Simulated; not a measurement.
# Relaxation of Ge, part 2 of 2

The start is Ge, a known structure type filled with other elements, at an estimated volume. Where does it settle when we relax the atoms in a fixed cell, and what is it like there?

DFT, PBEsol, spin-orbit coupling, plane waves, PAW. Relaxing the atoms in a fixed cell. Earlier steps stand in the parts before.

## (3) The log goes on

The log, continued:

```text
SCF iter   6: F=-17013.365820 eV  HF=-17013.365820 eV  |F-HF|=1.46e-7  |Δ(HF+E_count)|=   2.25e-6  Δρ=2.42e-5  dr2=4.91e-7  dr2_m=0.00e0 (ungated)  ethr=7.85e-9  |M|=0.00e0 ∫|m|=0.00e0 μB  |m|>n=0.0e0 m-floor=0.0e0 τ_xc=0.0e0  ⟨swp⟩=11.5  Hψ=19817  notcnv=0
SCF 3 converged in 6 iterations: F = -17013.365820 eV  dr2 = 4.91e-7
  Residual-converged pass: ⟨swp⟩=1.0  Hψ=2880  notcnv=0  max |occ|·‖R‖ = 7.0e-9 eV (tolerance 1.0e-8 eV)  dr2=4.91e-7  dr2_m=0.00e0 (ungated)  dr2_onsite=5.60e-8  max |Δocc| = 1.3e-10
relax step   3: F+E_penalty+E_count = -17013.36582018 eV  Δ(F+E_penalty+E_count) = -3.088e-2 eV  max|allowed force component| = 8.300e-2 eV/Å  Δτ_max = 0.2000 Å  (6 SCF iters, dr2 threshold 4.39e-6 eV, accepted)
[... from here on, the SCF cycles and remarks between the steps are left out ...]
relax step   4: F+E_penalty+E_count = -17013.37270689 eV  Δ(F+E_penalty+E_count) = -6.887e-3 eV  max|allowed force component| = 6.008e-2 eV/Å  Δτ_max = 0.0611 Å  (6 SCF iters, dr2 threshold 6.75e-7 eV, accepted)
relax step   5: F+E_penalty+E_count = -17013.37716963 eV  Δ(F+E_penalty+E_count) = -4.463e-3 eV  max|allowed force component| = 4.644e-2 eV/Å  Δτ_max = 0.0500 Å  (6 SCF iters, dr2 threshold 3.54e-7 eV, accepted)
relax step   6: F+E_penalty+E_count = -17013.37648131 eV  Δ(F+E_penalty+E_count) = +6.883e-4 eV  max|allowed force component| = 5.497e-2 eV/Å  Δτ_max = 0.1168 Å  (6 SCF iters, dr2 threshold 1.13e-6 eV, rejected (line search))
relax step   7: F+E_penalty+E_count = -17013.38042825 eV  Δ(F+E_penalty+E_count) = -3.259e-3 eV  max|allowed force component| = 1.674e-2 eV/Å  Δτ_max = 0.0584 Å  (6 SCF iters, accepted)
relax step   8: F+E_penalty+E_count = -17013.38159986 eV  Δ(F+E_penalty+E_count) = -1.172e-3 eV  max|allowed force component| = 4.173e-2 eV/Å  Δτ_max = 0.0638 Å  (6 SCF iters, accepted)
relax step   9: F+E_penalty+E_count = -17013.38328449 eV  Δ(F+E_penalty+E_count) = -1.685e-3 eV  max|allowed force component| = 3.780e-2 eV/Å  Δτ_max = 0.0295 Å  (5 SCF iters, dr2 threshold 2.26e-7 eV, accepted)
relax step  10: F+E_penalty+E_count = -17013.37951282 eV  Δ(F+E_penalty+E_count) = +3.772e-3 eV  max|allowed force component| = 9.048e-2 eV/Å  Δτ_max = 0.0939 Å  (6 SCF iters, dr2 threshold 1.17e-6 eV, rejected (line search))
relax step  11: F+E_penalty+E_count = -17013.38474096 eV  Δ(F+E_penalty+E_count) = -1.456e-3 eV  max|allowed force component| = 1.176e-2 eV/Å  Δτ_max = 0.0349 Å  (7 SCF iters, accepted)
Projection manifold: j_resolved (fully-relativistic pseudo-atomic orbitals)
SCF iter   1: F=—  HF=-17013.384768 eV  |F-HF|=—  |Δ(HF+E_count)|=         —  Δρ=2.60e-4  dr2=3.50e-5  dr2_m=0.00e0 (ungated)  ethr=5.32e-7  |M|=0.00e0 ∫|m|=0.00e0 μB  |m|>n=0.0e0 m-floor=0.0e0 τ_xc=0.0e0  β_m=0.30  ⟨swp⟩=3.9  Hψ=6672  notcnv=0  defer=100
preconditioner: auto → Kerker (q_TF=auto, 2.586 Å⁻¹)  [metal: Δε(μ)=0.095 eV  Ē_g=22.141 eV  σ=0.100 eV  W_gap=0.23  n_scr=24 (ndim 8)  ℏωp=31.6 eV  f_vac=0.000  D(μ)=1.11/eV (n_scr^D=6)]
spin=Noncollinear: Kerker preconditioning applied to the charge; magnetization (m_x, m_y, m_z) channels mix plain (no charge-response kernel on spin).
SCF iter   2: F=—  HF=-17013.384765 eV  |F-HF|=—  |Δ(HF+E_count)|=   2.82e-6  Δρ=2.01e-4  dr2=2.24e-5  dr2_m=0.00e0 (ungated)  ethr=6.25e-8  |M|=0.00e0 ∫|m|=0.00e0 μB  |m|>n=0.0e0 m-floor=0.0e0 τ_xc=0.0e0  β_m=0.59  ⟨swp⟩=1.0  Hψ=3160  notcnv=0  defer=100
SCF iter   3: F=—  HF=-17013.384761 eV  |F-HF|=—  |Δ(HF+E_count)|=   3.92e-6  Δρ=2.35e-5  dr2=5.91e-7  dr2_m=0.00e0 (ungated)  ethr=4.00e-8  |M|=0.00e0 ∫|m|=0.00e0 μB  |m|>n=0.0e0 m-floor=0.0e0 τ_xc=0.0e0  β_m=0.82  ⟨swp⟩=1.9  Hψ=2785  notcnv=0  defer=100
SCF iter   4: F=-17013.384761 eV  HF=-17013.384761 eV  |F-HF|=2.98e-8  |Δ(HF+E_count)|=   1.23e-7  Δρ=5.76e-6  dr2=3.61e-8  dr2_m=0.00e0 (ungated)  ethr=1.79e-10  |M|=0.00e0 ∫|m|=0.00e0 μB  |m|>n=0.0e0 m-floor=0.0e0 τ_xc=0.0e0  ⟨swp⟩=11.1  Hψ=15922  notcnv=0
SCF 12 converged in 4 iterations: F = -17013.384761 eV  dr2 = 3.61e-8
relax step  12: F+E_penalty+E_count = -17013.38476083 eV  Δ(F+E_penalty+E_count) = -1.987e-5 eV  max|allowed force component| = 9.574e-3 eV/Å  Δτ_max = 0.0072 Å  (4 SCF iters, accepted)
SCF converged after 4 iterations
Magnetization: |M| = 0.0000 μB,  M = (+0.0000, +0.0000, +0.0000) μB
Absolute magnetization: 0.0000 μB (∫|m|)
  site 0: m = (+0.0000, +0.0000, +0.0000) μB, |m| = 0.0000 μB  (R = 1.12 Å)
  site 1: m = (+0.0000, +0.0000, +0.0000) μB, |m| = 0.0000 μB  (R = 1.12 Å)
  site 2: m = (+0.0000, +0.0000, +0.0000) μB, |m| = 0.0000 μB  (R = 1.12 Å)
  site 3: m = (+0.0000, +0.0000, +0.0000) μB, |m| = 0.0000 μB  (R = 1.12 Å)
Free energy (F): -17013.384761 eV
Harris-Foulkes:  -17013.384761 eV  (|F-HF|=2.98e-8)
Internal energy: -17013.345812 eV  (E = F + TS)
E sigma→0 (E₀):  -17013.365287 eV
Entropy (-TS):   -0.038948 eV (-9.737 meV/atom)
Fermi energy:    10.555457 eV
--- Per-component energies (eV) ---
  E_band       = -478.237889
  E_kinetic    = 441.831177
  E_local      = -8683.219761  (includes V_loc(G=0)·N_el)
  E_nonlocal   = 1668.249031
  E_hartree    = 3790.908958
  E_xc         = -300.350271
  E_vxc        = -258.999548  (∫ρ·V_xc dr)
  E_paw        = -7903.653448  (= ΣΔE_a)
  E_vpaw       = -1227.919306  (= ΣTr[D̂ρ^β])
  E_aug_tail   = 0.001131  (compensation charges beyond the density's cutoff)
  E_ewald      = -6030.797190
  E_core_change = 3.684562  (= ΣΔE_core)
  E_smearing   = -0.038948  (= −TS)
  E_closure    = 0.000000  (closes the sum)
  Σ components = -17013.384761   (vs F -17013.384761, Δ=0.00e0)
--- Forces (eV/Å), atoms counted from 1 ---
  atom   1  Ge    -0.00912060     0.00084300     0.00089849
  atom   2  Ge     0.00328946    -0.00077063     0.00171515
  atom   3  Ge    -0.00374182     0.00134372    -0.00160607
  atom   4  Ge     0.00957413    -0.00141424    -0.00100544
  max |Σ_I F_I| component: 2.13e-6 eV/Å
--- Stress (GPa, compression-positive) ---
       -0.689531       0.938832       1.629131
        0.938832      -1.630210       1.001039
        1.629130       1.001039      -1.494568
  P = ⅓ Tr σ = -1.2714 GPa (-12.714 kbar)
--- Band table (eV; the first three rows and the last of 40) ---
  k-point 0: bands = ["-14.4390", "-14.4390", "-14.4259", "-14.4259", "-14.4240", "-14.4239", "-14.4145", "-14.4145", "-14.3868", "-14.3868", "-14.3772", "-14.3772", "-14.3685", "-14.3685", "-14.3625", "-14.3625", "-13.8681", "-13.8681", "-13.8538", "-13.8538", "-13.8468", "-13.8468", "-13.8391", "-13.8390", "-13.8344", "-13.8344", "-13.8192", "-13.8192", "-13.8013", "-13.8013", "-13.7907", "-13.7907", "-13.7778", "-13.7778", "-13.7440", "-13.7440", "-13.7403", "-13.7402", "-13.7312", "-13.7312", "-2.3868", "-2.3868", "3.1676", "3.1676", "4.7388", "4.7388", "5.0568", "5.0568", "6.9558", "6.9559", "7.3164", "7.3164", "7.9283", "7.9283", "11.2608", "11.2610", "11.3521", "11.3522", "12.9225", "12.9225", "13.0959", "13.0959", "13.5696", "13.5697", "15.1400", "15.1401", "15.9166", "15.9167"]
  k-point 1: bands = ["-14.4369", "-14.4369", "-14.4246", "-14.4246", "-14.4211", "-14.4211", "-14.4132", "-14.4132", "-14.3859", "-14.3859", "-14.3759", "-14.3759", "-14.3667", "-14.3667", "-14.3627", "-14.3627", "-13.8663", "-13.8662", "-13.8538", "-13.8538", "-13.8446", "-13.8446", "-13.8388", "-13.8388", "-13.8308", "-13.8308", "-13.8204", "-13.8203", "-13.7989", "-13.7989", "-13.7918", "-13.7918", "-13.7746", "-13.7746", "-13.7532", "-13.7531", "-13.7461", "-13.7461", "-13.7377", "-13.7377", "-2.0242", "-2.0242", "2.8824", "2.8824", "3.4105", "3.4105", "5.2479", "5.2479", "6.9549", "6.9549", "8.0613", "8.0613", "9.7897", "9.7898", "9.9802", "9.9803", "11.4032", "11.4033", "12.2404", "12.2405", "12.5652", "12.5654", "13.0979", "13.0980", "13.5113", "13.5115", "16.1880", "16.1882"]
  k-point 2: bands = ["-14.4342", "-14.4342", "-14.4235", "-14.4235", "-14.4154", "-14.4154", "-14.4112", "-14.4112", "-14.3848", "-14.3848", "-14.3734", "-14.3734", "-14.3644", "-14.3644", "-14.3627", "-14.3627", "-13.8648", "-13.8648", "-13.8547", "-13.8547", "-13.8427", "-13.8427", "-13.8374", "-13.8374", "-13.8244", "-13.8244", "-13.8187", "-13.8187", "-13.7931", "-13.7931", "-13.7866", "-13.7866", "-13.7728", "-13.7728", "-13.7658", "-13.7658", "-13.7584", "-13.7584", "-13.7536", "-13.7535", "-0.9775", "-0.9775", "0.6675", "0.6675", "4.1273", "4.1273", "5.3119", "5.3119", "7.8755", "7.8756", "8.1418", "8.1419", "8.6068", "8.6068", "9.6378", "9.6379", "10.9860", "10.9861", "11.5304", "11.5305", "12.5668", "12.5669", "13.2668", "13.2668", "14.2422", "14.2423", "15.2327", "15.2328"]
  k-point 39: bands = ["-14.4330", "-14.4330", "-14.4262", "-14.4262", "-14.4151", "-14.4151", "-14.4120", "-14.4120", "-14.3815", "-14.3815", "-14.3771", "-14.3771", "-14.3643", "-14.3643", "-14.3606", "-14.3606", "-13.8659", "-13.8658", "-13.8577", "-13.8577", "-13.8428", "-13.8428", "-13.8379", "-13.8379", "-13.8229", "-13.8228", "-13.8172", "-13.8171", "-13.7921", "-13.7921", "-13.7842", "-13.7842", "-13.7734", "-13.7734", "-13.7677", "-13.7677", "-13.7577", "-13.7577", "-13.7525", "-13.7525", "-0.6486", "-0.6486", "1.3868", "1.3868", "3.2500", "3.2500", "3.8594", "3.8594", "6.4200", "6.4200", "6.8710", "6.8710", "10.0309", "10.0309", "10.9864", "10.9865", "11.8580", "11.8581", "12.1860", "12.1861", "13.3075", "13.3076", "14.5508", "14.5508", "14.9733", "14.9734", "15.2929", "15.2929"]
--- Relaxed structure (12 steps of the walk, 10 accepted, 0 SCFs on fresh bases) ---
  F+E_penalty+E_count = -17013.38476083 eV   max|allowed force component| = 9.574e-3 eV/Å
  atoms:
    - { symbol: Ge, position: [0.005603422181048455, 0.5148161887003371, 0.4466247472564116] }
    - { symbol: Ge, position: [0.5009430141784296, 0.104936408267576, 0.5300146896941571] }
    - { symbol: Ge, position: [0.9987128118459574, 0.9450747714591201, 0.9552467907890457] }
    - { symbol: Ge, position: [0.49378775179456413, 0.5352446315729669, 0.03863377226038559] }
--- Löwdin populations: 4 sites ---
  site symbol       q [e]
     0     Ge     13.9464
     1     Ge     13.9901
     2     Ge     13.9902
     3     Ge     13.9464
  spilling = 0.002268 (of n_electrons = 56.000000)
--- Bader charges: 4 sites ---
  site symbol  charge [e]  shift [e]  m_x [muB]  m_y [muB]  m_z [muB]
     0     Ge     -0.0101     0.0000     0.0000     0.0000     0.0000
     1     Ge      0.0102     0.0000     0.0000     0.0000     0.0000
     2     Ge      0.0100     0.0000     0.0000     0.0000     0.0000
     3     Ge     -0.0101     0.0000     0.0000     0.0000     0.0000
  estimated error of the sums over rays = 2.5e-4 e
```

Wall time 5.2 min (2 threads of an Arm CPU, shared host); peak memory 0.78 GiB.

The steps of the relaxation:

| step | energy from step 1 (eV/cell) | largest force component (eV/Å) |
| --- | --- | --- |
| 1 | 0.0000 | 0.4081 |
| 2 | -0.0690 | 0.2652 |
| 3 | -0.0998 | 0.0830 |
| 4 | -0.1067 | 0.0601 |
| 5 | -0.1112 | 0.0464 |
| 6x | -0.1105 | 0.0550 |
| 7 | -0.1144 | 0.0167 |
| 8 | -0.1156 | 0.0417 |
| 9 | -0.1173 | 0.0378 |
| 10x | -0.1135 | 0.0905 |
| 11 | -0.1188 | 0.0118 |
| 12 | -0.1188 | 0.0096 |

Step 1 is the start. 2 steps were tried and not accepted (marked x).

The atom that moved most is Ge2, by 0.33 Å.

## (4) States by energy

States per cell by energy window, from dos.tsv and pdos.tsv (Gaussian smearing of 0.1 eV; eV from the Fermi level):

| from | to | total | Ge s | Ge p |
| --- | --- | --- | --- | --- |
| -8.0 | -7.0 | 1.29 | 0.87 | 0.42 |
| -7.0 | -6.0 | 1.23 | 0.86 | 0.36 |
| -6.0 | -5.0 | 1.09 | 0.74 | 0.34 |
| -5.0 | -4.0 | 0.72 | 0.15 | 0.57 |
| -4.0 | -3.0 | 1.61 | 0.22 | 1.38 |
| -3.0 | -2.0 | 1.95 | 0.34 | 1.59 |
| -2.0 | -1.0 | 1.71 | 0.27 | 1.41 |
| -1.0 | 0.0 | 2.01 | 0.37 | 1.59 |
| 0.0 | 1.0 | 1.88 | 0.32 | 1.49 |
| 1.0 | 2.0 | 1.53 | 0.23 | 1.22 |
| 2.0 | 3.0 | 2.41 | 0.20 | 2.03 |

## (5) How the electrons are shared

By element, from the tables in the log (a charge is positive for electrons lost): Löwdin charges also hold the electrons that the projection spills.

| element | atoms | Bader charge (e) | Bader volume (Å³) | Löwdin charge (e) |
| --- | --- | --- | --- | --- |
| Ge | 4 | -0.01 to +0.01 | 19.1 to 19.5 | +0.01 to +0.05 |

The Löwdin projection spills 0.2 % of the electrons and depends on the orbitals chosen; where it disagrees with Bader's partition, neither is an observable.

## (6) Fields in real space

Maps in the plane spanned by b and c at height 0.501 along a (axes of the input's cell), one cell: b runs left to right (13 points from zero), c bottom to top (12 points), 93° apart. Near the nuclei they are pseudo-fields.

Valence density. Ten steps from '0' (0.07 e/Å³) to '9' (41.20 e/Å³), finer at the low end (step k begins (100^(k/10) - 1)/99 of the way up):
```
0000124531000
0000011110000
1111100000000
2442100000001
5984100000001
5994100000002
3552100000001
1211000000000
0000011110000
0000013431000
0000127972100
0000137972100
```

ELF less spin currents. Ten even steps from '0' (0.00) to '9' (0.58):
```
2347874247742
5678998777633
7777998875347
6336775422377
2003663111487
1003663112587
5226664333598
8777777665578
8777876666657
4446764246653
1136750005762
1136750006762
```

Atoms within 0.2 Å of the plane, in fractions of b and c: Ge at (0.10, 0.53), Ge at (0.54, 0.04).

Along short contacts, where the density is least:

| contact | length (Å) | minimum at (fraction) | density (e/Å³) | ELF less spin currents |
| --- | --- | --- | --- | --- |
| Ge1–Ge3 | 2.719 | 0.53 | 0.306 | 0.56 |

```
fraction  Ge1–Ge3
     0.2     3.25
     0.3    0.737
     0.4    0.385
     0.5    0.307
     0.6    0.366
     0.7    0.707
     0.8     3.24
```

(Smooth valence density in e/Å³ at fractions of each contact.)

## (7) Results

What follows sums up all 2 parts.

```
                                                 quantity                value
                                                    moves                    9
                                            energy gained        29.7 meV/atom
                                             largest move         0.33 Å (Ge2)
                     space group (0.01 Å), before / after             P1 / P-1
                          pressure left in the fixed cell             -1.3 GPa
                                                character                metal
density of states, mean within 0.25 eV of the Fermi level  1.2 per eV per cell
                                                  moments                 none
```

In the fixed cell the largest move of an atom is 0.33 Å; the energy fell by 29.7 meV per atom. Within 0.01 Å the space group went from P1 to P-1. Bands cross the Fermi level: a metal; within 0.25 eV of the Fermi level the density of states averages 1.2 per eV per cell, mostly Ge p (80 %) and Ge s (17 %). The state carries no moments. No starting moment was given, so this is set by the input, not found.

Limits of this run: the k mesh is coarse for a cell without a gap; the SCF threshold is loose for a stress.
